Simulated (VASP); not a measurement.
# CuO (P-6m2) in VASP: a series of runs, part 2 of 2

VASP 6.6.1. Earlier steps stand in the parts before.

### Step 3. Relaxation of cell and atoms, PBE

The input, INCAR:

```
PREC = Accurate ; ENCUT = 980
EDIFF = 1E-6 ; ISMEAR = -1
SIGMA = 0.05 ; LREAL = False
LASPH = True ; NELM = 60
ALGO = Fast ; ISIF = 3
LWAVE = False ; LCHARG = False
GGA = PE ; IBRION = 2
NSW = 60 ; EDIFFG = -0.02
```

The input, KPOINTS:

```
regular mesh
0
Gamma
  11 11 10
```

The input, POSCAR:

```
CuO
1.0
    2.8363251100      0.0000000000      0.0000000000
   -1.4181625500      2.4563296000      0.0000000000
    0.0000000000      0.0000000000      2.7681127800
Cu O
1 1
Direct
    0.0000000000      0.0000000000      0.0000000000
    0.6666666667      0.3333333333      0.5000000000
```

Potentials or basis: VASP PAW PBE potentials, release 64 (Cu, O_h).

On the command line:

```console
cat potpaw_PBE.64/Cu/POTCAR potpaw_PBE.64/O_h/POTCAR > POTCAR
mpirun -np 1 vasp_std > vasp.out
```

OUTCAR:

```text
PREC = Accurate
   ENCUT = 980
   EDIFF = 1E-6
   ISMEAR = -1
   LREAL = False
   LASPH = True
   NELM = 60
   ISIF = 3
   GGA = PE
   IBRION = 2
   NSW = 60
   EDIFFG = -0.02

 ion  position               nearest neighbor table
   1  0.000  0.000  0.000-   2 2.14   2 2.14   2 2.14   2 2.14   2 2.14   2 2.14
   2  0.667  0.333  0.500-   1 2.14   1 2.14   1 2.14   1 2.14   1 2.14   1 2.14

  LATTYP: Found a hexagonal cell.
 ALAT       =     2.8363251100
 C/A-ratio  =     0.9759504544

  Lattice vectors:

 A1 = (   2.8363251100,   0.0000000000,   0.0000000000)
 A2 = (  -1.4181625500,   2.4563296000,   0.0000000000)
 A3 = (   0.0000000000,   0.0000000000,   2.7681127800)

Analysis of symmetry for initial positions (statically):
=====================================================================
 Subroutine PRICEL returns:
 Original cell was already a primitive cell.

 Routine SETGRP: Setting up the symmetry group for a
 hexagonal supercell.

 Subroutine GETGRP returns: Found 12 space group operations
 (whereof 12 operations were pure point group operations)
 out of a pool of 24 trial point group operations.

The static configuration has the point symmetry D_3h.

Analysis of symmetry for dynamics (positions and initial velocities):
=====================================================================
 Subroutine PRICEL returns:
 Original cell was already a primitive cell.

 Routine SETGRP: Setting up the symmetry group for a
 hexagonal supercell.

 Subroutine GETGRP returns: Found 12 space group operations
 (whereof 12 operations were pure point group operations)
 out of a pool of 24 trial point group operations.

The dynamic configuration has the point symmetry D_3h.

 Subroutine INISYM returns: Found 12 space group operations
 (whereof 12 operations are pure point group operations),
 and found     1 'primitive' translations

----------------------------------------------------------------------------------------

[... 137 lines left out ...]
  ---------------------------------------------------
  ext. energy  EPLUGINS =         0.00000000
  ---------------------------------------------------
  free energy    TOTEN  =        -9.15664477 eV

  energy without entropy =       -9.13293135  energy(sigma->0) =       -9.14478806

------------------------ aborting loop because EDIFF is reached ----------------------------------------

  FORCE on cell =-STRESS in cart. coord.  units (eV):
  Direction    XX          YY          ZZ          XY          YZ          ZX
  --------------------------------------------------------------------------------------
  -------------------------------------------------------------------------------------
  Total        0.4110162      0.4110162     -0.8293416      0.0000000      0.0000000     -0.0000000
  in kB       34.1462593     34.1462594    -68.8997432      0.0000001      0.0000000     -0.0000000
  external PRESSURE =      -0.2024082 kB  Pullay stress =       0.0000000 kB
[... 131 lines left out ...]
--------------------------------------- Ionic step        5  -------------------------------------------

 number of electron      16.9999996 magnetization

 Free energy of the ion-electron system (eV)
  ---------------------------------------------------
  ext. energy  EPLUGINS =         0.00000000
  ---------------------------------------------------
  free energy    TOTEN  =        -9.17595172 eV

  energy without entropy =       -9.15223028  energy(sigma->0) =       -9.16409100

 E-fermi :   6.0865     XC(G=0): -12.2966

 val. band max:        6.0854659738   @ k =   0.0909   0.0909   0.5000
 cond. band min:       6.0932992926   @ k =   0.2727   0.1818   0.3000
 fundamental gap:      0.0078333188
 Fermi energy:         6.0865497360

 k-point     1 :       0.0000    0.0000    0.0000
  band No.  band energies     occupation
      1     -13.1326      2.00000
      2       2.3626      2.00000
      3       2.3626      2.00000
      4       2.9295      2.00000
      5       3.8420      2.00000
      6       4.3864      2.00000
      7       4.3864      2.00000
      8       5.9693      1.82509
      9       5.9693      1.82509
     10       7.1694      0.00000
     11      21.6538      0.00000
     12      21.9561      0.00000
[... 331 lines left out ...]
 k-point    24 :       0.1818    0.0909    0.1000
  band No.  band energies     occupation
      1     -12.5722      2.00000
      2       0.8581      2.00000
      3       2.3708      2.00000
      4       2.5605      2.00000
      5       3.3801      2.00000
      6       4.2596      2.00000
      7       4.9229      2.00000
      8       5.3562      2.00000
      9       5.6566      1.99963
     10      10.1981      0.00000
     11      17.9243      0.00000
     12      21.4930      0.00000

 [... further k-points ...]

------------------------ aborting loop because EDIFF is reached ----------------------------------------

  FORCE on cell =-STRESS in cart. coord.  units (eV):
  Direction    XX          YY          ZZ          XY          YZ          ZX
  --------------------------------------------------------------------------------------
  -------------------------------------------------------------------------------------
  Total       -0.0188746     -0.0188746     -0.0311050     -0.0000000     -0.0000000      0.0000000
  in kB       -1.5571715     -1.5571715     -2.5661870     -0.0000000     -0.0000000      0.0000000
  external PRESSURE =      -1.8935100 kB  Pullay stress =       0.0000000 kB
[... 17 lines left out ...]
  FREE ENERGIE OF THE ION-ELECTRON SYSTEM (eV)
  ---------------------------------------------------
  free  energy   TOTEN  =        -9.1759517191 eV

  energy  without entropy=       -9.1522302773  energy(sigma->0) =       -9.16409100

 reached required accuracy - stopping structural energy minimisation
```

CONTCAR:

```text
CuO
   1.00000000000000
     2.8870017320472465    0.0000000001038845   -0.0000000000000000
    -1.4435008608443214    2.5002168420915671    0.0000000000000000
     0.0000000000000000   -0.0000000000000000    2.6904661728584736
  Cu              O
     1     1
Direct
     0.0000000000000000    0.0000000000000000    0.0000000000000000
     0.6666666667000030    0.3333333332999970    0.5000000000000000

  0.00000000E+00  0.00000000E+00  0.00000000E+00
  0.00000000E+00  0.00000000E+00  0.00000000E+00
```

Run time: 82 s. Hardware: 1 thread of Intel Xeon 6975P-C (Granite Rapids), shared host; peak memory 0.22 GiB.

Results:

| Quantity | Value |
| --- | --- |
| Free energy | -9.1760 eV |
| Relaxed volume | 9.71 Å³/atom |
| Relaxed cell | a = 2.887 Å, b = 2.887 Å, c = 2.690 Å, α = 90.00°, β = 90.00°, γ = 120.00° |
| Space group after relaxing (to 0.05 Å) | P-6m2 (No. 187) |
| Energy gained by relaxing | 9.7 meV/atom |
| Ionic steps | 5 |
| Pressure after relaxing | -0.2 GPa |
| Band gap on the k mesh | none (metal or under the smearing width) |

Stress tensor (GPa, compression positive):
```
-0.16  0.00  0.00
 0.00 -0.16  0.00
 0.00  0.00 -0.26
```

Step by step:
```
step  energy change (eV)  largest force (eV/Å)  pressure (GPa)  volume (Å³)
   1              0.0000                0.0000           -0.02        19.29
   2             -0.0166                0.0000            1.04        19.28
   3             -0.0187                0.0000            1.38        19.27
   4             -0.0190                0.0000           -0.82        19.52
   5             -0.0193                0.0000           -0.19        19.42
```

Final structure:
```cif
data_structure
_symmetry_space_group_name_H-M 'P 1'
_symmetry_Int_Tables_number 1
_cell_length_a 2.8870
_cell_length_b 2.8870
_cell_length_c 2.6905
_cell_angle_alpha 90.000
_cell_angle_beta 90.000
_cell_angle_gamma 120.000
_cell_volume 19.42
loop_
_atom_site_label
_atom_site_type_symbol
_atom_site_fract_x
_atom_site_fract_y
_atom_site_fract_z
_atom_site_occupancy
Cu1 Cu 0.00000 0.00000 0.00000 1
O1 O 0.66667 0.33333 0.50000 1
```

Caveat: an odd number of electrons without spin polarisation forces a metal; a magnetic or distorted state may lie lower; the run has no spin polarisation; semilocal functionals often make such compounds metallic where correlation or magnetic order opens a gap, which also shifts bond lengths. With open d or f shells a metallic result of PBE can be an artefact of self-interaction; +U or a hybrid may open a gap.
